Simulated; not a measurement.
Method: DFT PBE, scalar-relativistic, plane waves, PAW. Cutoff 420 eV, Γ-centred meshes of about 0.25 Å⁻¹ or finer for metals and 0.3 Å⁻¹ for insulators (2π included), Gaussian smearing. No spin polarisation.

These are static total energies at zero pressure.

Compare these two cells of Sn3As, each relaxed at this level.

A.

```cif
data_structure
_symmetry_space_group_name_H-M 'P-3m1'
_symmetry_Int_Tables_number 164
_cell_length_a 3.9926
_cell_length_b 3.9926
_cell_length_c 7.9152
_cell_angle_alpha 90.000
_cell_angle_beta 90.000
_cell_angle_gamma 120.000
_cell_volume 109.27
loop_
_atom_site_label
_atom_site_type_symbol
_atom_site_symmetry_multiplicity
_atom_site_Wyckoff_symbol
_atom_site_fract_x
_atom_site_fract_y
_atom_site_fract_z
_atom_site_occupancy
Sn1 Sn 2 d 0.33333 0.66667 0.27959 1
Sn2 Sn 1 a 0.00000 0.00000 0.00000 1
As1 As 1 b 0.00000 0.00000 0.50000 1
```

B.

```cif
data_structure
_symmetry_space_group_name_H-M 'Im-3m'
_symmetry_Int_Tables_number 229
_cell_length_a 6.0075
_cell_length_b 6.0075
_cell_length_c 6.0075
_cell_angle_alpha 90.000
_cell_angle_beta 90.000
_cell_angle_gamma 90.000
_cell_volume 216.81
loop_
_atom_site_label
_atom_site_type_symbol
_atom_site_symmetry_multiplicity
_atom_site_Wyckoff_symbol
_atom_site_fract_x
_atom_site_fract_y
_atom_site_fract_z
_atom_site_occupancy
Sn1 Sn 6 b 0.50000 0.00000 0.00000 1
As1 As 2 a 0.00000 0.00000 0.00000 1
```

Question: Which form is favoured at zero pressure, and by what margin per atom?

Answer: B is lower, by 7 meV/atom. A has space group P-3m1 (No. 164), 27.3 Å³/atom and no gap on its mesh; B has space group Im-3m (No. 229), 27.1 Å³/atom and no gap. Counting Sn atoms around As (those within 1.25 times the shortest such distance or 1.15 times the sum of covalent radii), A and B both have As 6. Even the lower one lies +0.05 eV/atom against the reference forms of the elements (uncorrected), so neither is stable at this level. Both come from trial cells of a structure search, whose lowest cell (R-3m, 27.1 Å³/atom) lies 27 meV/atom below the lower of the two.

The k mesh leaves some 4 meV/atom of noise in the energy of each metallic cell. In P-3m1, Im-3m an odd number of electrons in the primitive cell allows no gap without spin; a larger cell or a magnetic state could open one. Cells relaxed within their symmetry can be saddle points. Some candidate types were left out of the draw beforehand, so a known form may be missing.

Cost: 3 of the runs behind this (PBE cell relaxation; inputs of 4 atoms) needed 69 s to 13 min of wall time each, on one thread of Intel Xeon at 2.5 GHz (Skylake/Cascade Lake). Launch command: `dft run input.yaml --threads 1 --pin off --max-ram 2560MiB --backend cpu --events-out ev --progress --plain --runs-dir out`. The hosts were shared, and the program was a development build.
